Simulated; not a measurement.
A sheet of SnSe2 under strain

A free-standing layer, 3 atoms in a cell of 3.825 × 3.825 Å at 120° (1T type), 3.20 Å between its outer nuclei, the layer of the known bulk crystal. The program: PBE+D3(BJ), PAW, 420 eV, 9×9×1 mesh. It is strained by x per cent equally along both axes, atoms relaxed; y is the tensile stress along x per length. The small cell can't ripple, as a free sheet would under compression.

```
x (%) y (N/m)
 -4.0    -3.84
 -2.0    -1.73
  0.0     0.01
  2.0     1.43
  4.0     2.58
  7.0        ?
```

Fit y = c1 x + c2 x² to the other rows, give the stiffness, and predict the missing row.

Least squares on the rows shown. y = 0.8000 x − 0.03926 x². The stiffness C11 + C12 is 100 c1 = 80 N/m. At x = 7.0 the fit asked for gives 3.68 N/m. The run gave 3.86 N/m, so the fit is 0.18 N/m too low, 2.3 % of the span of the series, against an rms of 0.02 N/m on the fitted rows. The row lies outside the fitted range. With a term in x³ added, a fit to the same known rows predicts 3.93 N/m, a smaller miss on the other side.

Timing: 6 of the runs behind this (inputs of 3 atoms) needed 35 to 87 s of wall time each (median 54 s), on 1 to 2 threads of Arm Neoverse V2 (where recorded). Some hosts were shared, and the program was a development build.
